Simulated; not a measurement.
The numbers come from plane-wave PAW DFT: PBE, with U_eff = 5.51 eV on Cu d (atomic projectors), collinear spin, 420 eV, 5×5×3 (shifted by 0.5, 0.5, 0 steps) k points, gaussian occupations (width 0.0453 eV). Nothing was relaxed.

Computed maps in the lattice plane spanned by a (left to right, 4.10 Å, 12 points from zero) and b (bottom to top, 3.99 Å, 12 points from zero), 90° apart, at height 0.995 along c. The fields are smooth PAW ones with compensation charges, not the true ones near nuclei.

Valence density. Digits on a logarithmic scale: 0 up to 0.03 e/Å³, each further digit a factor of 1.6, 9 from 1.3 e/Å³ up:
```
999789997579
998568875469
876445554457
997533333479
998532223589
999632123589
997532223479
775433433357
665446654345
996568986457
999789998579
999799998689
```

The cell is Ca2CuBr2O2. Which atoms lie within 0.2 Å of this plane, and where (fractions of a and b)?

Cu at (0.03, 0.99), O at (0.49, 0.00), O at (0.00, 0.53). The whole cell:
```
CELL_PARAMETERS angstrom
-0.00071 4.10395 -0.07683
3.98630 -0.00071 -0.00878
2.00980 2.20043 -7.73102
ATOMIC_POSITIONS crystal
Cu 0.02891 0.98606 0.99544
O 0.48668 0.00364 0.00747
O 0.00444 0.53288 0.99481
Ca 0.34997 0.36397 0.21419
Ca 0.60064 0.58980 0.79048
Br 0.21514 0.16117 0.64674
Br 0.81452 0.82068 0.36992
```

No atom carries over 0.3 μB, and the net moment is 0.28 μB a cell; the state need not be the lowest.

Origin: a cell with some sites substituted, so it need not be a known compound. Caveats: the k mesh is coarse if the cell is a metal; atoms or cell far from equilibrium.

Time and hardware: the run behind this (7 atoms in its input) needed 72 s on one thread (processor not recorded). The program was a development build.
